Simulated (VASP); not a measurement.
# I (I4/mmm) in VASP: single point with PBE

Aim: the single point of I with PBE.

Program: VASP 6.6.1. These are calculated values, not measurements. Logs are shortened: lines on timing, memory, paths and dates and some standing lists are left out, and cuts for length are marked.

**1. The cell of the first run**

It takes space group I4/mmm (No. 139, tetragonal). Conventional cell: a = 3.715 Å, b = 3.715 Å, c = 5.097 Å, α = 90.00°, β = 90.00°, γ = 90.00°. Around I (site symmetry 4/mmm) lie 12 I at 3.66 to 3.72 Å.

**2. Single point, PBE (z stretched by -2 % at fixed volume)**

File INCAR:

```
SYSTEM = I
ALGO = Normal ; EDIFF = 1E-6
ENCUT = 520 ; GGA = PE
ISIF = 2 ; ISMEAR = -1
LASPH = .True. ; LCHARG = .True.
LELF = .True. ; LREAL = .False.
LVHAR = .True. ; LWAVE = .False.
NBANDS = 10 ; NELM = 100
PREC = Accurate ; SIGMA = 0.08
```

File KPOINTS:

```
k-points
0
Gamma
  14 14 14
  0 0 0
```

File POSCAR:

```
I
1.0
    0.0000000000      2.6269942857      2.5485798296
    2.6269942857      0.0000000000      2.5485798296
    2.6269942857      2.6269942857      0.0000000000
I
1
Direct
    0.0000000000      0.0000000000      0.0000000000
```

Potentials or basis: VASP PAW PBE potentials, release 64 (I).

Launch:

```
$ cat potpaw_PBE.64/I/POTCAR > POTCAR
$ mpirun -np 1 vasp_std > vasp.out
```

OUTCAR:

```text
SYSTEM = I
   EDIFF = 1E-6
   ENCUT = 520
   GGA = PE
   ISIF = 2
   ISMEAR = -1
   LASPH = .True.
   LREAL = .False.
   NELM = 100
   PREC = Accurate

 ion  position               nearest neighbor table
   1  0.000  0.000  0.000-

  LATTYP: Found a body centered tetragonal cell.
 ALAT       =     3.7151309471
 C/A-ratio  =     1.3719999999

  Lattice vectors:

 A1 = (   0.0000000000,  -2.6269942857,  -2.5485798296)
 A2 = (   0.0000000000,   2.6269942857,  -2.5485798296)
 A3 = (   2.6269942857,   0.0000000000,   2.5485798296)

Analysis of symmetry for initial positions (statically):
=====================================================================
 Subroutine PRICEL returns:
 Original cell was already a primitive cell.

 Routine SETGRP: Setting up the symmetry group for a
 body centered tetragonal supercell.

 Subroutine GETGRP returns: Found 16 space group operations
 (whereof 16 operations were pure point group operations)
 out of a pool of 16 trial point group operations.

The static configuration has the point symmetry D_4h.

Analysis of symmetry for dynamics (positions and initial velocities):
=====================================================================
 Subroutine PRICEL returns:
 Original cell was already a primitive cell.

 Routine SETGRP: Setting up the symmetry group for a
 body centered tetragonal supercell.

 Subroutine GETGRP returns: Found 16 space group operations
 (whereof 16 operations were pure point group operations)
 out of a pool of 16 trial point group operations.

The dynamic configuration has the point symmetry D_4h.

 Subroutine INISYM returns: Found 16 space group operations
 (whereof 16 operations are pure point group operations),
 and found     1 'primitive' translations

----------------------------------------------------------------------------------------

                                     Primitive cell

  volume of cell :      35.1760

  direct lattice vectors                    reciprocal lattice vectors
     0.000000000  2.626994286  2.548579830    -0.190331590  0.190331590  0.196187694
     2.626994286  0.000000000  2.548579830     0.190331590 -0.190331590  0.196187694
     2.626994286  2.626994286  0.000000000     0.190331590  0.190331590 -0.196187694

  length of vectors
     3.660103568  3.660103568  3.715130947     0.333079330  0.333079330  0.333079330

  position of ions in fractional coordinates (direct lattice)
     0.000000000  0.000000000  0.000000000

  ion indices of the primitive-cell ions
   primitive index   ion index
                 1           1

----------------------------------------------------------------------------------------

 KPOINTS: k-points

Automatic generation of k-mesh.
 Grid dimensions read from file:
 generate k-points for:   14   14   14

 Generating k-lattice:

  Cartesian coordinates                     Fractional coordinates (reciprocal lattice)
    -0.013595114  0.013595114  0.014013407     0.071428571  0.000000000  0.000000000
     0.013595114 -0.013595114  0.014013407     0.000000000  0.071428571  0.000000000
     0.013595114  0.013595114 -0.014013407     0.000000000  0.000000000  0.071428571

  Length of vectors
     0.023791381  0.023791381  0.023791381

  Shift w.r.t. Gamma in fractional coordinates (k-lattice)
     0.000000000  0.000000000  0.000000000

 Subroutine IBZKPT returns following result:
 ===========================================

 Found    244 irreducible k-points:

 Following reciprocal coordinates:
            Coordinates               Weight
  0.000000  0.000000  0.000000      1.000000
  0.071429  0.000000  0.000000      8.000000
  0.142857  0.000000  0.000000      8.000000
  0.214286  0.000000  0.000000      8.000000
  0.285714  0.000000  0.000000      8.000000
  0.357143 -0.000000  0.000000      8.000000
[... 16 lines left out ...]
  0.214286  0.142857  0.000000      8.000000
  0.285714  0.142857  0.000000      8.000000
 [... further k-points ...]
   k-points           NKPTS =    244   k-points in BZ     NKDIM =    244   number of bands    NBANDS=     10
   number of dos      NEDOS =    301   number of ions     NIONS =      1
   total plane-waves  NPLWV =  21952
   dimension x,y,z NGX =    28 NGY =   28 NGZ =   28
   dimension x,y,z NGXF=    56 NGYF=   56 NGZF=   56
   ions per type =               1
   NGX,Y,Z   is equivalent  to a cutoff of  12.72, 12.72, 12.53 a.u.
   NGXF,Y,Z  is equivalent  to a cutoff of  25.44, 25.44, 25.06 a.u.
 SYSTEM =  I
   PREC   = accura    normal or accurate (medium, high low for compatibility)
   ISTART =      0    job   : 0-new  1-cont  2-samecut
   ICHARG =      2    charge: 1-file 2-atom 10-const
   ISPIN  =      1    spin polarized calculation?
   LNONCOLLINEAR =      F non collinear calculations
   LSORBIT =      F    spin-orbit coupling
   LASPH  =      T    aspherical Exc in radial PAW
   ENCUT  =  520.0 eV  38.22 Ry    6.18 a.u.   6.81  6.81  6.91*2*pi/ulx,y,z
   NELM   =    100;   NELMIN=  2; NELMDL= -5     # of ELM steps
   EDIFF  = 0.1E-05   stopping-criterion for ELM
   LREAL  =      F    real-space projection
   EDIFFG = 0.1E-04   stopping-criterion for IOM
   NSW    =      0    number of steps for IOM
   IBRION =     -1    ionic relax: 0-MD 1-quasi-New 2-CG
   NFREE  =      0    steps in history (QN), initial steepest desc. (CG)
   ISIF   =      2    stress and relaxation
   ISYM   =      2    0-nonsym 1-usesym 2-fastsym
   POTIM  = 0.5000    time-step for ionic-motion
   TEBEG  =    0.0;   TEEND  =   0.0 temperature during run
   PSTRESS=    0.0 pullay stress
   NELECT =       7.0000    total number of electrons
   NUPDOWN=      -1.0000    fix difference up-down
   EMIN   =  10.00;   EMAX   =-10.00  energy-range for DOS
   EFERMI =   0.00;   METHOD = LEGACY
   ISMEAR =    -1;   SIGMA  =   0.08  broadening in eV -4-tet -1-fermi 0-gaus
   EFERMI_NEDOS =   21; number of points for ismear=-14 and -15
   IALGO  =     38    algorithm
   IMIX   =      4    mixing-type and parameters
     AMIX     =   0.40;   BMIX     =  1.00
     AMIX_MAG =   1.60;   BMIX_MAG =  1.00
  volume/ion in A,a.u.               =      35.18       237.38
  Fermi-wavevector in a.u.,A,eV,Ry     =   0.955782  1.806165 12.429174  0.913519
  Thomas-Fermi vector in A             =   2.084650
   LORBIT       =      0    0 simple, 1 ext, 2 COOP (PROOUT), +10 PAW based schemes
   GGA     = PE    functional components
   LHFCALC =     F    Hartree Fock is set to
   AEXX    =    0.0000 exact exchange contribution
   IVDW    =     0    specifies the selected vdW correction
   LEPSILON=     F    determine dielectric tensor
   LRPA    =     F    only Hartree local field effects (RPA)
 non-spin polarized calculation
  energy-cutoff  :      520.00
  volume of cell :       35.18
 maximum number of plane-waves:       966
   NGX = 13   NGY = 13   NGZ = 13

 number of electron       6.9999999 magnetization

 Free energy of the ion-electron system (eV)
  ---------------------------------------------------
  ext. energy  EPLUGINS =         0.00000000
  ---------------------------------------------------
  free energy    TOTEN  =        -1.05622846 eV

  energy without entropy =       -1.02250024  energy(sigma->0) =       -1.03936435

 E-fermi :   4.4210     XC(G=0):  -9.0941

 val. band max:        4.4180408705   @ k =  -0.2857  -0.0000   0.0714
 cond. band min:       4.4265761586   @ k =   0.5000   0.0000   0.1429
 fundamental gap:      0.0085352881
 Fermi energy:         4.4210481585

 k-point     1 :       0.0000    0.0000    0.0000
  band No.  band energies     occupation
      1      -8.9639      2.00000
      2       5.4045      0.00001
      3       5.4045      0.00001
      4       5.4067      0.00001
      5      11.5726      0.00000
      6      13.9940      0.00000
      7      13.9940      0.00000
      8      14.2499      0.00000
      9      16.2262      0.00000
     10      17.4604      0.00000

 k-point     2 :       0.0714    0.0000    0.0000
  band No.  band energies     occupation
      1      -8.9099      2.00000
      2       4.9907      0.00162
      3       5.3557      0.00002
      4       5.3706      0.00001
      5      11.8863      0.00000
      6      13.7555      0.00000
      7      14.1024      0.00000
      8      14.2847      0.00000
      9      16.8745      0.00000
     10      17.0374      0.00000

 k-point     3 :       0.1429    0.0000    0.0000
  band No.  band energies     occupation
      1      -8.7525      2.00000
      2       4.0096      1.98839
      3       5.2245      0.00009
      4       5.2751      0.00005
      5      12.1828      0.00000
      6      13.8142      0.00000
      7      14.3181      0.00000
      8      14.5277      0.00000
      9      16.5100      0.00000
     10      16.8668      0.00000

 k-point     4 :       0.2143    0.0000    0.0000
  band No.  band energies     occupation
      1      -8.5068      2.00000
      2       2.8427      2.00000
      3       5.0480      0.00079
      4       5.1454      0.00023
      5      11.8639      0.00000
      6      14.2990      0.00000
      7      14.6023      0.00000
      8      14.8552      0.00000
      9      16.5729      0.00000
     10      16.6792      0.00000
[... 222 lines left out ...]
 k-point    22 :       0.1429    0.1429    0.0000
  band No.  band energies     occupation
      1      -8.6691      2.00000
      2       4.1502      1.93449
      3       4.8462      0.00980
      4       4.8462      0.00980
      5      12.5071      0.00000
      6      12.9057      0.00000
      7      14.9991      0.00000
      8      14.9991      0.00000
      9      15.5625      0.00000
     10      17.8186      0.00000

 k-point    23 :       0.2143    0.1429    0.0000
  band No.  band energies     occupation
      1      -8.4807      2.00000
      2       3.3622      2.00000
      3       4.6107      0.17083
      4       4.7097      0.05277
      5      12.1343      0.00000
      6      13.0292      0.00000
      7      14.7647      0.00000
      8      15.3528      0.00000
      9      16.1841      0.00000
     10      17.9059      0.00000

 k-point    24 :       0.2857    0.1429    0.0000
  band No.  band energies     occupation
      1      -8.2180      2.00000
      2       2.3630      2.00000
      3       4.4083      1.07975
      4       4.5518      0.32643
      5      11.8797      0.00000
      6      13.1512      0.00000
      7      14.3933      0.00000
      8      15.2912      0.00000
      9      17.5228      0.00000
     10      18.3902      0.00000

 [... further k-points ...]

------------------------ aborting loop because EDIFF is reached ----------------------------------------

  FORCE on cell =-STRESS in cart. coord.  units (eV):
  Direction    XX          YY          ZZ          XY          YZ          ZX
  --------------------------------------------------------------------------------------
  -------------------------------------------------------------------------------------
  Total        0.0402734      0.0402734     -0.0962902      0.0000000     -0.0000000     -0.0000000
  in kB        1.8343515      1.8343515     -4.3857714      0.0000000     -0.0000000     -0.0000000
  external PRESSURE =      -0.2390228 kB  Pullay stress =       0.0000000 kB

 VOLUME and BASIS-vectors are now :
 -----------------------------------------------------------------------------
  energy-cutoff  :      520.00
  volume of cell :       35.18
      direct lattice vectors                 reciprocal lattice vectors
     0.000000000  2.626994286  2.548579830    -0.190331590  0.190331590  0.196187694
     2.626994286  0.000000000  2.548579830     0.190331590 -0.190331590  0.196187694
     2.626994286  2.626994286  0.000000000     0.190331590  0.190331590 -0.196187694

 POSITION                                       TOTAL-FORCE (eV/Angst)
 -----------------------------------------------------------------------------------
      0.00000      0.00000      0.00000         0.000000      0.000000     -0.000000
 -----------------------------------------------------------------------------------
    total drift:                                0.000000      0.000000      0.000000

  FREE ENERGIE OF THE ION-ELECTRON SYSTEM (eV)
  ---------------------------------------------------
  free  energy   TOTEN  =        -1.0562284566 eV

  energy  without entropy=       -1.0225002410  energy(sigma->0) =       -1.03936435
```

It took 27 s on 1 thread of Intel Xeon 6975P-C (Granite Rapids), shared host; peak memory 0.21 GiB.

Results:

```yaml
Free_energy: -1.0562 eV
Pressure: 0.0 GPa
Band_gap_on_the_k_mesh: none (metal or under the smearing width)
```

Stress tensor (GPa, compression positive):
```
 0.18  0.00  0.00
 0.00  0.18  0.00
 0.00  0.00 -0.44
```

Levels at points of the mesh, in eV from the Fermi level:
```csv
k point,band 1,band 2,band 3,band 4,band 5,band 6,band 7,band 8,band 9
"(0.00, 0.00, 0.00)",-13.38,0.98,0.98,0.99,7.15,9.57,9.57,9.83,11.81
"(0.50, 0.00, 0.00)",-11.97,-4.50,0.16,0.38,6.53,8.91,9.33,11.09,15.34
"(0.50, 0.50, 0.00)",-11.38,-3.98,-1.28,-1.28,4.70,5.49,16.46,16.61,16.89
"(0.50, 0.00, 0.50)",-11.51,-4.08,-1.16,-0.97,4.87,5.66,16.33,16.54,16.66
```

Caveat: an odd number of electrons without spin polarisation forces a metal; a magnetic or distorted state may lie lower.
